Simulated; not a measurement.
Level of theory: DFT PBE, scalar-relativistic, plane waves, PAW. All cells share a 420 eV cutoff and Γ-centred k meshes spaced about 0.3 Å⁻¹ or finer (0.25 for metals, 2π included). No spin polarisation.

Temperature and zero-point effects are left out.

Compare these two cells of Ge₅Pt, each relaxed at this level.

A.

Space group P-3m1 (No. 164). a = 4.068 Å, b = 4.068 Å, c = 18.424 Å, α = 90.00°, β = 90.00°, γ = 120.00°
| atom | site | symmetry | x | y | z |
| --- | --- | --- | --- | --- | --- |
| Ge | 2d | 3m. | 0.6667 | 0.3333 | 0.9774 |
| Ge | 2d | 3m. | 0.6667 | 0.3333 | 0.8413 |
| Ge | 2c | 3m. | 0.0000 | 0.0000 | 0.2037 |
| Ge | 2c | 3m. | 0.0000 | 0.0000 | 0.3399 |
| Ge | 2d | 3m. | 0.6667 | 0.3333 | 0.5480 |
| Pt | 2d | 3m. | 0.6667 | 0.3333 | 0.3999 |

B.

Space group R-3m:H (No. 166). a = 4.658 Å, b = 4.658 Å, c = 18.973 Å, α = 90.00°, β = 90.00°, γ = 120.00°
| atom | site | symmetry | x | y | z |
| --- | --- | --- | --- | --- | --- |
| Ge | 6c | 3m | 0.6667 | 0.3333 | 0.9725 |
| Ge | 6c | 3m | 0.0000 | 0.0000 | 0.8663 |
| Ge | 3b | -3m | 0.6667 | 0.3333 | 0.8333 |
| Pt | 3a | -3m | 0.0000 | 0.0000 | 0.0000 |

Question: Which is lower in energy, and by how much?

Answer: A is lower, by 107 meV/atom. A has space group P-3m1 (No. 164), 22.0 Å³/atom and no gap on its mesh; B has space group R-3m (No. 166), 19.8 Å³/atom and no gap. Counting Ge atoms around Pt (those within 1.25 times the shortest such distance or 1.15 times the sum of covalent radii, 1.27 where that leaves under three), A has Pt 7 and B has Pt 8. A holds Ge–Ge nets (shortest 2.49 Å); in B the shortest Ge–Ge distance is 2.64 Å, near bonding range too. The lower one is the more open, so pressure narrows the difference. In A, around Ge on its first site lie 4 Ge at 2.49–2.51 Å; Ge on its second site has 4 Ge at 2.49–2.51 Å; around Pt lie 7 Ge at 2.54–2.73 Å; 3 more sites not described. In B, Ge on a site of symmetry 3m is surrounded by 1 Ge at 2.64 Å, 3 Pt at 2.74 Å, 3 Ge at 2.88 Å and 3 Ge at 3.36 Å; Ge on a second site of symmetry 3m is surrounded by 1 Pt at 2.54 Å, 3 Ge at 2.76 Å, 3 Ge at 2.97 Å and 3 Ge at 3.36 Å; Pt has 2 Ge at 2.54 Å and 6 Ge at 2.74 Å; 1 more site not described. Both come from trial cells of a structure search.

Spin–orbit coupling, which can matter for Pt, is left out. With atoms moved at random, A came back. B had no clear such test and can be a saddle point.

Of two of the runs behind this (PBE cell relaxation; inputs of 6 to 12 atoms), the shorter needed 7.5 min of wall time and the longer 10 min, on one thread of Arm Neoverse V2. Launch command: `dft run input.yaml --threads 1 --pin off --max-ram 2560MiB --backend cpu --events-out ev --progress --plain --runs-dir out`. The hosts were shared, and the program was a development build.
